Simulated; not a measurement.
## Zone-centre phonons of Sn3O at 15 GPa: input and output

All numbers below come from an electronic-structure code, DFT PBE, scalar-relativistic, plane waves, PAW.

Launched with:
```bash
dft run input.yaml --threads 2 --pin off --max-ram 7168MiB --backend cpu --events-out ev --progress --plain --runs-dir out
```

Input (bare energies are in eV):
```yaml
crystal:
  lattice:
    - [3.0016976782, 1.7330309625, 4.8494491748]
    - [-3.0016976782, 1.7330309625, 4.8494491748]
    - [0.0, -3.466061925, 4.8494491748]
  atoms:
    - { symbol: Sn, position: [0.0545024615, 0.4454975385, 0.75] }
    - { symbol: Sn, position: [0.75, 0.0545024615, 0.4454975385] }
    - { symbol: Sn, position: [0.4454975385, 0.75, 0.0545024615] }
    - { symbol: Sn, position: [0.9454975385, 0.5545024615, 0.25] }
    - { symbol: Sn, position: [0.25, 0.9454975385, 0.5545024615] }
    - { symbol: Sn, position: [0.5545024615, 0.25, 0.9454975385] }
    - { symbol: O, position: [0.5, 0.5, 0.5] }
    - { symbol: O, position: [0.0, 0.0, 0.0] }
basis:
  ecutwfc: 420
kpoints:
  mp_grid: { grid: [6, 6, 6] }
hamiltonian:
  xc: pbe
scf:
  occupations: { method: fermi_dirac, width: 0.15 }
output:
  eigenvalues: true
phonons:
  method: dfpt
  eigenvectors: true
```

Results section of the output:
```
--- Phonons (Γ-DFPT): 5 representative perturbations + reference, on 112 of 216 k-points (Σ response iterations 16) ---
  k mesh reduced under 1 symmetry operation, with k and −k counted as one. Each operation leaves every solved perturbation unchanged. A smaller set is not used because it would not reduce the number of displacements ...
  ASR residual: 2.313e-4 → 0.000e0 eV/Å²; symmetrization residual: 4.044e-5 eV/Å²
  ASR residual per site (eV/Å²): 5.49e-5 5.49e-5 5.49e-5 5.49e-5 5.49e-5 5.49e-5 2.31e-4 2.31e-4
  Γ frequencies (cm⁻¹): -207.57 -207.57 -165.99 -79.32 0.00 0.00 0.00 32.28 32.28 54.87 54.87 60.20 68.01 68.01 119.22 119.22 123.93 131.85 140.45 144.55 144.55 148.68 148.68 165.55
  non-analytic LO–TO correction: not included (Born effective charges unavailable; polar crystals: no LO–TO splitting at Γ)
```

It took 4.6 min on 2 threads of Intel(R) Xeon(R) Platinum 8488C (Sapphire Rapids) (shared host), peak memory 3.3 GiB.

Its imaginary modes show that this cell, built by swapping an element in a database structure, isn't a minimum of the energy. In a metal, frequencies and elastic constants depend on the k mesh and the smearing, soft modes and shear constants most. Spin–orbit coupling is left out, which matters for heavy elements. A semilocal functional can close a gap that the real compound has.

Negative frequencies stand for imaginary ones: the cell is unstable against these modes.